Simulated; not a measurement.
SrZrBr$_{3}$: predicting SCF behaviour

We look at SrZrBr$_{3}$: a generated cell with substituted elements and displaced atoms (not relaxed), with 5 atoms per cell.

```
CELL_PARAMETERS angstrom
5.18194 0.02335 0.03617
0.02335 4.97283 0.07065
0.03617 0.07065 4.96357
ATOMIC_POSITIONS crystal
Br 0.48898 0.99568 0.00452
Br 0.02454 0.50972 0.98748
Br 0.02366 0.00007 0.51797
Sr 0.50067 0.51145 0.50050
Zr 0.98682 0.01195 0.01049
```

Site labels below count the atoms in this order, from 1.

The calculation used DFT, LDA, PAW, plane waves, scalar-relativistic.

| Item | Value |
| --- | --- |
| Plane-wave cutoff | 420 eV |
| k-point mesh | 4×4×4 (Γ-centred) |
| Occupations | Fermi–Dirac smearing, 0.02 eV |
| Spin | off |

The starting density is a sum of atomic densities corrected by a trained network, so it is already close to self-consistency.

Default run: converged in 7 iterations, with no gap on the k-mesh. The search for lower states is off, and runs that name a mixer don't switch to direct minimisation.

(1) Change to Anderson, β 1.0, history 8, no preconditioner (limit 80 iterations). Does it converge, and to what?

(2) Outcome with k-point mesh 2x2x2 (limit 80 iterations)?

(3) Change to linear mixing, β 0.2, no preconditioner (limit 80 iterations). Does it converge, and to what?

(4) Rank these settings by the iterations they needed, fewest first.
A. linear mixing, β 0.2, no preconditioner
B. Anderson, β 0.8, history 8, no preconditioner
C. Broyden, β 0.5, preconditioner LDOS

Answers

(1) Converged in 8 iterations: the same free energy.

(2) Converged in 10 iterations: free energy shifted by -36.1 meV/atom, forces change by up to 0.625 eV/Å, pressure 6.6 GPa against 6.8.

(3) Converged in 27 iterations: the same free energy.

(4) B (7), C (8), A (27).

Time and hardware: 6 timed runs behind this (inputs of 5 atoms) needed 0.77 to 5.6 s of wall time each (median 3.6 s), on 2 threads of Intel Xeon 6975P-C (Granite Rapids). Launch command: `dft run input.yaml --threads 2 --pin off --max-ram 5120MiB --backend cpu --events-out ev --progress --plain --runs-dir out`. The hosts were shared, so the times are rough. The program was a development build.
